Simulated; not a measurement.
Calculated with an electronic-structure code: KBiF₆, settings compared

Run with:

```bash
dft run input.yaml --threads 1 --pin off --max-ram 2560MiB --backend cpu --events-out ev --progress --plain --runs-dir out
```

input.yaml:

```yaml
crystal:
  lattice:
    - [3.83951659, 2.16696848, 2.52651755]
    - [-3.89469973, 2.21249062, 2.56889724]
    - [0.01183151, -4.47950568, 2.63239779]
  atoms:
    - { symbol: Bi, position: [0.998611, 0.009916, 0.009918] }
    - { symbol: K, position: [0.499744, 0.499769, 0.483743] }
    - { symbol: F, position: [0.666925, 0.790443, 0.117838] }
    - { symbol: F, position: [0.094052, 0.709938, 0.814824] }
    - { symbol: F, position: [0.747314, 0.111946, 0.710458] }
    - { symbol: F, position: [0.266336, 0.199728, 0.894892] }
    - { symbol: F, position: [0.875488, 0.285385, 0.194091] }
    - { symbol: F, position: [0.244008, 0.918636, 0.301041] }
kpoints:
  mp_grid: { grid: [4, 4, 4], shift: [0.0, 0.0, 0.0] }
magnetization:
  spin_polarized: false
scf:
  occupations: { method: tetrahedron }
hamiltonian:
  pseudopotentials: { kind: paw }
  xc: pbesol
basis:
  ecutwfc: 420
output:
  forces: true
  stress: true
  eigenvalues: true
```

Origin of the cell: a known structure type with other elements, at an estimated volume, so it need not be a known compound.

Output of this run (shortened):

```
Warning: output.forces, output.stress, relax.cell or npt_langevin: where a Kohn–Sham band that disperses or a degenerate level is filled in part under the method tetrahedron, the forces or th […]
band count auto-derived: 42 (N_el = 66.0; filled up to band 33; 41 by the electrons, moments and atoms)
Pseudopotentials: kind: paw
Pseudopotential: Bi, paw, valence charge 15, recommended cutoff 420 eV (normal), Bi.paw
Pseudopotential: K, paw, valence charge 9, recommended cutoff 420 eV (normal), K.paw
Pseudopotential: F, paw, valence charge 7, recommended cutoff 420 eV (normal), F.paw
Functional definition: PBEsol
  exchange = pbesol_x
  correlation = pbesol_c
Crystal: 8 atoms, lattice volume = 132.840 Å³
Basis set: ecut = 420 eV, 2601 PW (Γ), exchange–correlation on 72×72×72 points (8 copies of the dense FFT grid, shifted against one another)
Bands: 42, of which v1, the nominal top of the filled ones, is band 33 counted from 1 (32 counted from 0)
Symmetry: 1 space group operations
Space group: P1 (ITA 1), of the structure as read, at distance tolerance 5.1e-5 Å
[… 10 lines left out …]
Initial density: superposition of atomic densities (neutral atoms: chi_scale 0, normalization atom), corrected by the library's trained network
Functional: x = pbesol(κ = 0.804, μ = 0.123457), c = pbesol(β = 0.046)
SCF iter   1: F=—  HF=-18559.798315 eV  Δρ=1.18e-2  dr2=1.17e-1  defer=1
SCF iter   2: F=—  HF=-18559.764878 eV  Δρ=2.18e-3  dr2=2.53e-3  defer=134
SCF iter   3: F=—  HF=-18559.764625 eV  Δρ=7.46e-4  dr2=4.44e-4  defer=134
SCF iter   4: F=—  HF=-18559.764797 eV  Δρ=4.64e-4  dr2=1.74e-4  defer=134
SCF iter   5: F=—  HF=-18559.764788 eV  Δρ=8.59e-5  dr2=6.10e-6  defer=134
SCF iter   6: F=—  HF=-18559.764799 eV  Δρ=5.23e-5  dr2=2.32e-6  defer=134
SCF iter   7: F=—  HF=-18559.764799 eV  Δρ=1.19e-5  dr2=1.47e-7  defer=134
SCF iter   8: F=-18559.764799 eV  HF=-18559.764799 eV  Δρ=4.72e-6  dr2=1.34e-8
SCF 1 converged in 8 iterations: F = -18559.764799 eV  dr2 = 1.34e-8
SCF converged after 8 iterations
Stability not checked: this state was not tested for a lower state beside it, because cold or Methfessel-Paxton smearing, or corrected tetrahedra, fill the levels in a way that the test cannot read (fill_not_monotonic; […]
Free energy (F): -18559.764799 eV
Harris-Foulkes:  -18559.764799 eV  (|F-HF|=1.72e-9)
Internal energy: -18559.764799 eV  (E = F + TS)
E sigma→0 (E₀):  -18559.764799 eV
Fermi energy:    0.835267 eV
--- Per-component energies (eV) ---
  E_band       = -572.613029
  E_kinetic    = 1797.310365
  E_local      = -6781.465508  (includes V_loc(G=0)·N_el)
  E_nonlocal   = 1036.042844
  E_hartree    = 2506.048477
  E_xc         = -748.751519
  E_vxc        = -908.117076  (∫ρ·V_xc dr)
  E_paw        = -12446.256605  (= ΣΔE_a)
  E_vpaw       = -728.487360  (= ΣTr[D̂ρ^β])
  E_aug_tail   = 0.011776  (compensation charges beyond the density's cutoff)
  E_ewald      = -3923.156923
  E_core_change = 0.452293  (= ΣΔE_core)
  E_smearing   = -0.000000  (= −TS)
  Σ components = -18559.764799   (vs F -18559.764799, Δ=0.00e0)
--- Forces (eV/Å), atoms counted from 1 ---
  atom   1  Bi    -0.434911    -6.329644    -6.188731
  atom   2  K      0.008746    -0.044498     0.172543
  atom   3  F      0.599714     0.550102     0.028188
  atom   4  F      2.108047     0.579909    -2.206248
  atom   5  F      0.604743    -0.050807    -0.249516
  atom   6  F      1.147743     7.233157     4.628699
  atom   7  F     -3.881787    -1.345307     3.161081
  atom   8  F     -0.152293    -0.592865     0.653983
  max |Σ_I F_I| component: 4.82e-5 eV/Å
--- Stress (GPa, compression-positive) ---
       10.202190       6.184271      -6.282032
        6.184271      13.476465       4.430192
       -6.282032       4.430192      12.736569
  P = ⅓ Tr σ = 12.1384 GPa (121.384 kbar)
```

The same input was run again with these changes:

1. `scf.occupations.method` tetrahedron → cold; `scf.occupations.width` default → 0.005
2. `kpoints.mp_grid.shift` [0.0, 0.0, 0.0] → [0.5, 0.5, 0.5]
3. `scf.n_extra_bands` default → 2; `basis.xc_grid` default → 2
4. `scf.algorithm` default → direct_min; `basis.ecutrho_ratio` default → 6; `basis.ecutwfc` 420 → "800 eV"

```tsv
run	end	SCF iterations	P (GPa)	max force component (eV/Å)	gap on mesh (eV)	moment (μB)	ΔE(σ→0) (meV/atom)
base	converged	8	12.14	7.233	3.67	–	0
1	converged	8	12.14	7.233	3.67	–	0.00
2	converged	8	12.14	7.233	3.92	–	0.02
3	converged	8	12.14	7.233	3.67	–	0.00
4	input refused	0	–	–	–	–	–
```

Energies are compared only where functional, datasets, charge and starting cell are the same.

Caveats of the base run: forces and stress under tetrahedra may miss the slope of the energy; no spin-orbit coupling, though heavy elements are present; the given cell is far from equilibrium, with atoms too close or a volume far off.

The base run took 8.4 s of wall time on 1 CPU thread(s) of a shared host, from the program's own first density.
